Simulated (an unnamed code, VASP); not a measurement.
## P: VASP beside the unnamed code

POSCAR

```
P
1.0
    0.0000000000      2.4364133565      2.4364133565
    2.4364133565      0.0000000000      2.4364133565
    2.4364133565      2.4364133565      0.0000000000
P
1
Direct
    0.0000000000      0.0000000000      0.0000000000
```

Contents of INCAR.step1:

```
  PREC = Accurate
  ENCUT = 600
  ISMEAR = 0
  SIGMA = 0.1
  LREAL = False
  LASPH = True
  NELM = 100
  GGA = PE
  ALGO = Normal
  EDIFF = 1E-4
  LWAVE = True
  LCHARG = False
```

The input INCAR.step2:

```
  PREC = Accurate
  ENCUT = 600
  EDIFF = 1E-6
  ISMEAR = 0
  SIGMA = 0.1
  LREAL = False
  LASPH = True
  NELM = 100
  ALGO = Normal
  ISIF = 3
  LWAVE = False
  LCHARG = False
  METAGGA = R2SCAN
  LMIXTAU = True
  IBRION = 2
  NSW = 90
  EDIFFG = -0.04
  ISTART = 1
```

File KPOINTS:

```
Automatic mesh
0
Gamma
  6 6 6
```

Input for the unnamed code:

```yaml
crystal:
  lattice:
    - [0.0, 2.4364133565, 2.4364133565]
    - [2.4364133565, 0.0, 2.4364133565]
    - [2.4364133565, 2.4364133565, 0.0]
  atoms:
    - { symbol: P, position: [0.0, 0.0, 0.0] }
basis:
  ecutwfc: 500
kpoints:
  mp_grid: { grid: [6, 6, 6] }
hamiltonian:
  xc: r2scan
scf:
  occupations: { method: gaussian, width: 0.1 }
  lower_state_search: "off"
output:
  forces: true
  stress: true
  eigenvalues: true
relax:
  adjacent_minimum: "off"
  f_tol: 0.04
  max_steps: 70
  cell: { stress_tol: 0.4 }
```

Alike in both runs: task relaxation of cell and atoms; functional r2SCAN; k mesh 6 × 6 × 6; occupations gaussian, width 0.1 eV; no spin polarisation.

|  | VASP | unnamed code |
| --- | --- | --- |
| version | VASP 6.6.1 | unnamed code |
| potentials or method | VASP PAW PBE potentials, release 64 (P) | scalar-relativistic, plane waves, PAW |
| plane-wave cutoff (eV) | 600 | 500 |
| valence electrons in the cell | 5 | 5 |

|  | VASP | unnamed code | unnamed code less VASP |
| --- | --- | --- | --- |
| gap on the k mesh at the Fermi level, each at its own relaxed structure (eV) | none | none | - |
| relaxed volume (Å³/atom) | 14.05 | 14.08 | +0.026 |
| relaxed cell length with the largest relative difference (Å) | 2.709 | 2.710 | +0.0017 |
| energy change over the relaxation (meV/atom) | -1341 | -1344 | -3.0 |

A gap of «none» marks a metal or a gap that the smearing closes.

Caveats: the k mesh is coarse (spacing up to 0.37 Å⁻¹), so the values aren't converged; the volume moved by over 15 % (VASP); the PAW data sets were made with another functional, which shifts forces and pressure a little (VASP).
